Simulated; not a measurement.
All numbers below come from DFT PBE, scalar-relativistic, plane waves, PAW. All cells share a 420 eV cutoff and Γ-centred k meshes spaced about 0.3 Å⁻¹ or finer (0.25 for metals, 2π included). No spin polarisation in the final relaxations.

Temperature and zero-point effects are left out. All come from trial cells, and lower structures may exist.

Question: Which of these relaxed structures of MoW7 is the lowest in energy?
A.

```xyz
8
Lattice="5.0753 0.0000 0.0000 0.0000 5.0753 0.0000 0.0000 0.0000 5.0753" Properties=species:S:1:pos:R:3 pbc="T T T"
Mo    0.0000    0.0000    0.0000
W     2.5377    1.2689    0.0000
W     2.5377    3.8065    0.0000
W     0.0000    2.5377    3.8065
W     0.0000    2.5377    1.2689
W     3.8065    0.0000    2.5377
W     1.2689    0.0000    2.5377
W     2.5377    2.5377    2.5377
```

B.

```xyz
8
Lattice="-3.1801 3.1801 3.1801 3.1801 -3.1801 3.1801 3.1801 3.1801 -3.1801" Properties=species:S:1:pos:R:3 pbc="T T T"
Mo    0.0000    0.0000    0.0000
W     0.0000    3.1801    0.0000
W     1.5901    1.5901    1.5901
W     3.1801    0.0000    0.0000
W     1.5901   -1.5901    1.5901
W     0.0000    0.0000    3.1801
W    -1.5901    1.5901    1.5901
W     1.5901    1.5901   -1.5901
```

Answer: B. It has Mo and W ordered on bcc sites, space group Im-3m (No. 229); the next, A, with space group Pm-3 (No. 200), lies 103 meV/atom higher. Counting all near atoms (those within 1.25 times the shortest distance at each site; a plus sign parts nearer from farther groups; a slash parts the counts of unlike sites), the lowest has Mo 8+6, W 8+6 and the next has Mo 12, W 12/2+12.

These runs have no spin–orbit coupling, which can matter for W. Cells relaxed within their symmetry can be saddle points. Some types were kept out of the candidates beforehand, so the set may lack a known form.

Timing: 4 of the runs behind this (PBE cell relaxation; inputs of 8 atoms) took 33 s to 2.1 min of wall time each, on one thread of AMD EPYC 7R43 (Zen 3). Launch command: `dft run input.yaml --threads 1 --pin off --max-ram 2560MiB --backend cpu --events-out ev --progress --plain --runs-dir out`. The hosts were shared, and the program was a development build.
